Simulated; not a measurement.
**Structure relaxation of BaGa₂H₂**

Computed with DFT PBE, scalar-relativistic, plane waves, PAW. Cutoff 420 eV, Γ-centred k mesh, Gaussian smearing, no spin polarisation in the final step.

The start puts BaGa₂H₂ on the sites of a reported LiCu2P2 cell (I4/mmm, No. 139), with Ba in place of Li, Ga in place of Cu, H in place of P, at a guessed volume.

```
Ba Ga H
1.0
    -2.06603    2.06603    5.07603
     2.06603   -2.06603    5.07603
     2.06603    2.06603   -5.07603
Ba Ga H
1 2 2
Direct
  0.00000 0.00000 0.00000
  0.75000 0.25000 0.50000
  0.25000 0.75000 0.50000
  0.38800 0.38800 0.00000
  0.61200 0.61200 0.00000
```

Cell and atoms relax at zero pressure; the relaxation can't lower the symmetry of the start.

Energies over the elements count from the elements' standard structures at the same level (H₂ as a molecule), with no empirical corrections.

**Question.** What does it relax into?

**Answer.** It keeps I4/mmm (No. 139). The result has the ThCr2Si2 structure. Conventional cell: a = 3.756 Å, c = 12.596 Å. Around Ba lie 8 H at 2.89 Å; Ga is coordinated by 4 Ga at 2.66 Å and 4 H at 2.74 Å; H is coordinated by 1 H at 2.30 Å, 4 Ga at 2.74 Å and 4 Ba at 2.89 Å.

```cif
data_structure
_symmetry_space_group_name_H-M 'I4/mmm'
_symmetry_Int_Tables_number 139
_cell_length_a 3.7556
_cell_length_b 3.7556
_cell_length_c 12.5965
_cell_angle_alpha 90.000
_cell_angle_beta 90.000
_cell_angle_gamma 90.000
_cell_volume 177.66
loop_
_atom_site_label
_atom_site_type_symbol
_atom_site_symmetry_multiplicity
_atom_site_Wyckoff_symbol
_atom_site_fract_x
_atom_site_fract_y
_atom_site_fract_z
_atom_site_occupancy
Ba1 Ba 2 a 0.00000 0.00000 0.00000 1
Ga1 Ga 4 d 0.00000 0.50000 0.25000 1
H1 H 4 e 0.00000 0.00000 0.40883 1
```

**Question.** What are its volume, energy, density and gap?

**Answer.** The volume per atom is 17.77 Å³. The density is 5.21 g/cm³ and the energy over the elements is 0.00 eV/atom. The gap on the 12×12×12 mesh is 0 eV (a metal).

The final run used a 12×12×12 mesh on its 5-atom cell and 0.10 eV smearing. The k mesh leaves about 4 meV/atom of noise in metals. A structure relaxed within its symmetry needn't be a true minimum.

Cost: 2 runs of about 5.5 core-minutes in all, on Intel Xeon Processor @ 2.70GHz (shared hosts).